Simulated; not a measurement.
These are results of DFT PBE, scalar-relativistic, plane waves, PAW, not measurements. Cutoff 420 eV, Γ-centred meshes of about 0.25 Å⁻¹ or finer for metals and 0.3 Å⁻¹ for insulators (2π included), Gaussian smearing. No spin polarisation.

Relaxed forms of GaSeF:

Cell 1.

Space group R3m:H (No. 160). a = 3.845 Å, b = 3.845 Å, c = 18.499 Å, α = 90.00°, β = 90.00°, γ = 120.00°
```csv
atom,site,symmetry,x,y,z
Ga,3a,3m,0.3333,0.6667,0.2757
Se,3a,3m,0.3333,0.6667,0.0002
F,3a,3m,0.3333,0.6667,0.1799
```

Cell 2.

Space group C2/m (No. 12). a = 11.820 Å, b = 3.912 Å, c = 6.386 Å, α = 90.00°, β = 102.44°, γ = 90.00°
```
atom  site  symmetry       x       y       z
  Ga    4i         m  0.8680  0.0000  0.5310
  Se    4i         m  0.8310  0.5000  0.7362
   F    4i         m  0.9515  0.0000  0.3107
```

Question: Order them by Kohn–Sham gap, widest first, and say which is lowest in energy.

Answer: Gaps on the mesh: 2.40 eV for cell 1, 2.14 eV for cell 2. Lowest in energy is cell 2; cell 1 lies 17 meV/atom higher. The widest gap doesn't belong to the lowest form. Counting F or Se atoms around Ga (for each partner element, those within 1.25 times its shortest distance or 1.15 times the sum of covalent radii, where it is the nearest in units of that sum or under 1.3): cell 1 (R3m, 26.3 Å³/atom) has Ga 4; cell 2 (C2/m, 24.0 Å³/atom) has Ga 5.

Gaps are read on each cell's k mesh and can be smaller between its points; Kohn–Sham gaps at this level usually fall short of measured ones. Weakly bound directions are ill-defined at this level, which has no dispersion term (R3m, C2/m), and this can change margins and order among such cells. With atoms moved at random, cell 1 (by 15 meV/atom) fell into a lower structure and cell 2 came back. Some structure types and database cells were kept out of the candidates from the start, so a known form may be missing.

Wall-clock times, where recorded: PBE cell relaxation (2 runs, 3 to 6 atoms), 89 s to 4.1 min each on one thread; PBE phonon run, 32 min on 3 threads. They ran on Arm Neoverse V1. Launch command of the longest: `dft run input.yaml --threads 3 --pin off --max-ram 7680MiB --backend cpu --events-out ev --progress --plain --runs-dir out`. This isn't a like-for-like benchmark. The hosts were shared, so the times are rough. The program was a development build.
